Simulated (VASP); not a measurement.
**Shielding tensors and field gradients of CaO (Lime)**

Aim: NMR shielding tensors and field gradients of CaO (Lime). The cell is of the rock-salt type, one of the forms listed for this formula, which need not be the common one. The start is a cell from a database of measured crystal structures.

Program: VASP 6.6.1. Level of theory: PBE; plane waves and PAW (Ca_sv, O), in the first sound run; inputs show where later runs differ. Results are calculated unless marked as measured.

## Step 1: The starting structure

The structure is cubic, space group Fm-3m (No. 225). The conventional cell has a = 4.813 Å, b = 4.813 Å, c = 4.813 Å, α = 90.00°, β = 90.00°, γ = 90.00°. Nearest to Ca lie 6 O at 2.41 Å. Nearest to O lie 6 Ca at 2.41 Å. Farther neighbours and most contacts between anions are not listed.

Structure file:

```cif
data_structure
_symmetry_space_group_name_H-M 'Fm-3m'
_symmetry_Int_Tables_number 225
_cell_length_a 4.8130
_cell_length_b 4.8130
_cell_length_c 4.8130
_cell_angle_alpha 90.000
_cell_angle_beta 90.000
_cell_angle_gamma 90.000
_cell_volume 111.49
loop_
_atom_site_label
_atom_site_type_symbol
_atom_site_symmetry_multiplicity
_atom_site_Wyckoff_symbol
_atom_site_fract_x
_atom_site_fract_y
_atom_site_fract_z
_atom_site_occupancy
Ca1 Ca 4 a 0.00000 0.00000 0.00000 1
O1 O 4 b 0.50000 0.00000 0.00000 1
```

## Step 2: Ground state

The next steps need an insulator, so the gap is checked first.

Contents of INCAR:

```
SYSTEM = CaO
PREC = Accurate
ENCUT = 520
EDIFF = 1E-07
NELM = 100
ISMEAR = 0
SIGMA = 0.01
LREAL = .FALSE.
ALGO = Normal
GGA = PE
NBANDS = 14
LORBIT = 11
LWAVE = .FALSE.
LCHARG = .FALSE.
KPAR = 2
```

Contents of POSCAR:

```
CaO
1.0
    0.0000000000      2.4065000000      2.4065000000
    2.4065000000      0.0000000000      2.4065000000
    2.4065000000      2.4065000000      0.0000000000
Ca O
1 1
Direct
    0.0000000000      0.0000000000      0.0000000000
    0.5000000000      0.5000000000      0.5000000000
```

Contents of KPOINTS:

```
Automatic mesh
0
Gamma
7 7 7
0 0 0
```

Potentials, in the order of the species: Ca_sv and O (PBE family, release 64).

Launch:

```
$ mpirun -np 2 vasp_std
```

The log of the run:

```text
[banner, memory and clock lines left out]
running    2 mpi-ranks, on    1 nodes
 distrk:  each k-point on    1 cores,    2 groups
 distr:  one band on    1 cores,    1 groups

 POSCAR found type information on POSCAR CaO
 POSCAR found :  2 types and       2 ions
 LDA part: xc-table for (Slater+PW92), standard interpolation
 POSCAR, INCAR and KPOINTS ok, starting setup
 FFT: planning ... GRIDC
 FFT: planning ... GRID_SOFT
 FFT: planning ... GRID
 WAVECAR not read
 entering main loop
       N       E                     dE             d eps       ncg     rms          rms(c)
DAV:   1     0.128221648603E+03    0.12822E+03   -0.83571E+03   560   0.117E+03
DAV:   2    -0.880444442294E+01   -0.13703E+03   -0.12841E+03   730   0.305E+02
DAV:   3    -0.143382543672E+02   -0.55338E+01   -0.55019E+01   598   0.642E+01
DAV:   4    -0.145131637504E+02   -0.17491E+00   -0.17472E+00   880   0.943E+00
DAV:   5    -0.145141993992E+02   -0.10356E-02   -0.10356E-02   598   0.847E-01    0.857E+00
DAV:   6    -0.128636819154E+02    0.16505E+01   -0.58563E+00   584   0.236E+01    0.363E+00
DAV:   7    -0.128047780815E+02    0.58904E-01   -0.54498E-01   684   0.734E+00    0.178E+00
DAV:   8    -0.128026106084E+02    0.21675E-02   -0.74302E-02   640   0.295E+00    0.337E-01
DAV:   9    -0.128019326873E+02    0.67792E-03   -0.80036E-03   712   0.658E-01    0.121E-01
DAV:  10    -0.128027030822E+02   -0.77039E-03   -0.11598E-03   592   0.366E-01    0.641E-02
DAV:  11    -0.128026438659E+02    0.59216E-04   -0.13489E-04   786   0.134E-01    0.694E-03
DAV:  12    -0.128026446440E+02   -0.77819E-06   -0.13710E-05   582   0.332E-02    0.577E-03
DAV:  13    -0.128026441073E+02    0.53673E-06   -0.18590E-06   776   0.126E-02    0.634E-04
DAV:  14    -0.128026441427E+02   -0.35392E-07   -0.76872E-08   398   0.305E-03
   1 F= -.12802644E+02 E0= -.12802644E+02  d E =-.652772E-62
```

It took 4.4 s on 2 MPI ranks of Intel Xeon 6975P-C (Granite Rapids), shared host; peak memory 0.29 GiB; 7.6 s of CPU time.

Lines that name or quote the potential files are left out of all logs, and their timing lines are given in words.

OUTCAR, selected parts (step 2):

```text
ion  position               nearest neighbor table
   1  0.000  0.000  0.000-   2 2.41   2 2.41   2 2.41   2 2.41   2 2.41   2 2.41
   2  0.500  0.500  0.500-   1 2.41   1 2.41   1 2.41   1 2.41   1 2.41   1 2.41

  LATTYP: Found a face centered cubic cell.
 ALAT       =     4.8130000000

 Subroutine GETGRP returns: Found 48 space group operations
 (whereof 48 operations were pure point group operations)

The static configuration has the point symmetry O_h .

 Found     20 irreducible k-points:

   k-points           NKPTS =     20   k-points in BZ     NKDIM =     20   number of bands    NBANDS=     14

   dimension x,y,z NGX =    28 NGY =   28 NGZ =   28
   dimension x,y,z NGXF=    56 NGYF=   56 NGZF=   56

   ENCUT  =  520.0 eV  38.22 Ry    6.18 a.u.   6.33  6.33  6.33*2*pi/ulx,y,z

   NELECT =      16.0000    total number of electrons

 k-points in reciprocal lattice and weights: Automatic mesh
   0.00000000  0.00000000  0.00000000       0.003
   0.14285714  0.00000000  0.00000000       0.023
   0.28571429  0.00000000  0.00000000       0.023
   0.42857143  0.00000000  0.00000000       0.023
   0.14285714  0.14285714  0.00000000       0.017
   0.28571429  0.14285714  0.00000000       0.070
   0.42857143  0.14285714  0.00000000       0.070
  -0.42857143  0.14285714  0.00000000       0.070
  -0.28571429  0.14285714  0.00000000       0.070
[...]
-0.42857143  0.42857143  0.14285714       0.070
  -0.28571429  0.42857143  0.14285714       0.070

 average (electrostatic) potential at core
       1 -44.0284       2 -70.2291

 E-fermi :   2.4417

 k-point     1 :       0.0000    0.0000    0.0000
  band No.  band energies     occupation
    ...
      4     -16.0940      2.00000
      5     -13.1982      2.00000
      6       2.3263      2.00000
      7       2.3263      2.00000
      8       2.3263      2.00000
      9       7.0060      0.00000
     10       8.5411      0.00000
     11       8.5411      0.00000
     12       8.5411      0.00000
     13      10.0395      0.00000
    ...

 k-point     2 :       0.1429    0.0000    0.0000
  band No.  band energies     occupation
    ...
      4     -16.1041      2.00000
      5     -12.9229      2.00000
      6       1.6585      2.00000
      7       2.0604      2.00000
      8       2.0604      2.00000
      9       7.8656      0.00000
     10       8.5031      0.00000
     11       8.8811      0.00000
     12       8.8811      0.00000
     13      10.5078      0.00000
    ...

 k-point     3 :       0.2857    0.0000    0.0000
  band No.  band energies     occupation
    ...
      4     -16.1268      2.00000
      5     -12.4136      2.00000
      6       0.5301      2.00000
      7       1.5417      2.00000
      8       1.5417      2.00000
      9       8.6730      0.00000
     10       9.5475      0.00000
     11       9.7303      0.00000
     12       9.7303      0.00000
     13      11.5684      0.00000
    ...

  Total        0.3109794      0.3109794      0.3109794      0.0000000      0.0000000      0.0000000
  in kB       17.8753545     17.8753545     17.8753545      0.0000000      0.0000000      0.0000000
  external PRESSURE =      17.8753545 kB  Pullay stress =       0.0000000 kB

  energy-cutoff  :      520.00
  volume of cell :       27.87
      direct lattice vectors                 reciprocal lattice vectors
     0.000000000  2.406500000  2.406500000    -0.207770621  0.207770621  0.207770621
     2.406500000  0.000000000  2.406500000     0.207770621 -0.207770621  0.207770621
     2.406500000  2.406500000  0.000000000     0.207770621  0.207770621 -0.207770621

 POSITION                                       TOTAL-FORCE (eV/Angst)
 -----------------------------------------------------------------------------------
      0.00000      0.00000      0.00000         0.000000      0.000000      0.000000
      2.40650      2.40650      2.40650         0.000000     -0.000000     -0.000000
 -----------------------------------------------------------------------------------
    total drift:                                0.000000      0.000000      0.000000

  FREE ENERGIE OF THE ION-ELECTRON SYSTEM (eV)
  ---------------------------------------------------
  free  energy   TOTEN  =       -12.8026441427 eV

  energy  without entropy=      -12.8026441427  energy(sigma->0) =      -12.80264414

 total charge
# of ion       s       p       d       tot
------------------------------------------
    1        2.041   5.881   0.299   8.220
    2        1.550   3.451   0.000   5.001
--------------------------------------------------
tot          3.590   9.332   0.299  13.221

[... 3 further parts left out ...]
```

The gap is read on the k-mesh alone, so it is an upper bound where the band edges lie off the mesh.

This step gave:

| Item | Value |
| --- | --- |
| free energy (TOTEN) | -12.80 eV |
| Fermi energy | 2.442 eV |
| pressure | 1.788 GPa |
| gap on the k-mesh | 3.729 eV |
| least direct gap on the k-mesh | 4.105 eV |

The cell has a gap of 3.73 eV on this mesh.

(Continued in part 2 of 3.)

[Lines on the potential files, build, host, timing and source positions are cut from VASP's logs without a mark.]

[Logs are printed without paths, hosts, clocks, repeated set-up lines and the standing remarks that a program may print on its own settings, such as how far it seeks lower states.]

[Hosts, paths, dates, database ids (printed as entryN), source tags and the programs' standing remarks are cut or masked in the printed files.]
